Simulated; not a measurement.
input.yaml

```yaml
crystal:
  lattice:
    - [-1.6207961962, 1.6207961962, 1.6207961962]
    - [1.6207961962, -1.6207961962, 1.6207961962]
    - [1.6207961962, 1.6207961962, -1.6207961962]
  atoms:
    - { symbol: Re, position: [0.0, 0.0, 0.0] }
hamiltonian:
  xc: revpbe
  pseudopotentials:
    kind: paw
    paw:
      Re: "pseudopotentials/Re.paw"
basis:
  ecutwfc: 420
  fft_grid_basis: typed
kpoints:
  mp_grid: { grid: [16, 16, 16], shift: [0, 0, 0] }
magnetization:
  spin_polarized: false
scf:
  occupations: { method: fermi_dirac, width: 0.1 }
  lower_state_search: "off"
output:
  stress: true
```

Output

```
Engine: dft, aarch64-unknown-linux-gnu
Pseudopotentials: kind: paw
Pseudopotential: Re, paw, valence charge 15, recommended cutoff 420 eV (normal) 
Functional definition: revPBE
  parameter kappa = 1.245
  parameter beta = 0.06672455060314922
  exchange = pbe_x(kappa = kappa, mu = beta*pi^2/3)
  correlation = pbe_c(beta = beta)
Crystal: 1 atoms, lattice volume = 17.031 Å³
Basis set: ecut = 420 eV, 321 PW (Γ)
Bands: 12, of which v1, the nominal top of the filled ones, is band 8 counted from 1 (7 counted from 0)
Symmetry: 48 space group operations
Space group: Im-3m (ITA 229), of the structure as read, at distance tolerance 2.6e-5 Å
k-points: 145 of 4096
Non-local potential: Re, projectors of the file, l = 0: 3, l = 1: 2, l = 2: 2, l = 3: 1
PAW form: soft (Blöchl's): semilocal exchange-correlation on the pseudo side does not see the compensation charge
PAW frozen core: Re, regenerated for the run's functional, and the local potential with it (the file was generated under x = pbe(κ = 0.804, μ = 0.2195149727645171), c = pbe(β = 0.06672455060314922))
PAW one-centre angular grid: Re, 590 points (default); XC on 64 Gauss nodes
Initial density: superposition of atomic densities (neutral atoms: chi_scale 0, normalization atom), corrected by the library's trained network
Initial wavefunctions: pseudopotential atomic-orbital guess
Functional: x = revpbe(κ = 1.245, μ = 0.2195149727645171), c = pbe(β = 0.06672455060314922)
SCF iter   1: F=—  HF=-10876.808548 eV  |F-HF|=—  |Δ(HF+E_count)|=         —  Δρ=3.84e-3  dr2=1.30e-3  ethr=1.77e-3  ⟨swp⟩=5.0  Hψ=8975  notcnv=0
SCF iter   2: F=—  HF=-10876.808866 eV  |F-HF|=—  |Δ(HF+E_count)|=   3.19e-4  Δρ=1.87e-3  dr2=1.45e-4  ethr=8.66e-6  ⟨swp⟩=2.1  Hψ=3561  notcnv=0
SCF iter   3: F=—  HF=-10876.809016 eV  |F-HF|=—  |Δ(HF+E_count)|=   1.49e-4  Δρ=6.26e-4  dr2=1.61e-5  ethr=9.64e-7  ⟨swp⟩=2.0  Hψ=2662  notcnv=0
SCF iter   4: F=—  HF=-10876.809040 eV  |F-HF|=—  |Δ(HF+E_count)|=   2.41e-5  Δρ=6.58e-5  dr2=1.67e-7  ethr=1.07e-7  ⟨swp⟩=2.0  Hψ=2250  notcnv=0
iter 5 did not close the SCF: its close was put off for the readings that it lacked (scf_convergence_deferred on its scf_iter line)
SCF iter   5: F=-10876.809040 eV  HF=-10876.809040 eV  |F-HF|=2.44e-9  |Δ(HF+E_count)|=   2.54e-7  Δρ=8.66e-6  dr2=4.30e-9  ethr=1.11e-9  ⟨swp⟩=2.5  Hψ=2761  notcnv=0
SCF iter   6: F=-10876.809040 eV  HF=-10876.809040 eV  |F-HF|=3.64e-12  |Δ(HF+E_count)|=   1.60e-9  Δρ=9.85e-7  dr2=3.83e-11  ethr=2.87e-11  ⟨swp⟩=1.2  Hψ=5186  notcnv=0
SCF 1 converged in 6 iterations: F = -10876.809040 eV  dr2 = 3.83e-11
SCF converged after 6 iterations
Free energy (F): -10876.809040 eV
Harris-Foulkes:  -10876.809040 eV  (|F-HF|=3.64e-12)
Internal energy: -10876.769106 eV  (E = F + TS)
E sigma→0 (E₀):  -10876.789073 eV
Entropy (-TS):   -0.039934 eV (-39.934 meV/atom)
Fermi energy:    21.003940 eV
--- Per-component energies (eV) ---
  E_band       = -125.143231
  E_kinetic    = 533.538126
  E_local      = -877.510813  (includes V_loc(G=0)·N_el)
  E_nonlocal   = 48.648776
  E_hartree    = 306.395439
  E_xc         = -401.546539
  E_vxc        = -300.251611  (∫ρ·V_xc dr)
  E_paw        = -8667.602640  (= ΣΔE_a)
  E_vpaw       = -142.358390  (= ΣTr[D̂ρ^β])
  E_aug_tail   = -0.000073  (compensation charges beyond the density's cutoff)
  E_ewald      = -1818.678084
  E_core_change = -0.013298  (= ΣΔE_core)
  E_smearing   = -0.039934  (= −TS)
  E_closure    = 0.000000  (closes the sum)
  Σ components = -10876.809040   (vs F -10876.809040, Δ=0.00e0)
--- Stress (GPa, compression-positive) ---
      -29.985449       0.000000       0.000000
        0.000000     -29.985449      -0.000000
       -0.000000       0.000000     -29.985449
  P = ⅓ Tr σ = -29.9854 GPa (-299.854 kbar)
```

The revPBE equation of state behind this took 0.77 s of wall time on 2 threads of Arm Neoverse V2. The host was shared, so the time is rough. The program was a development build.
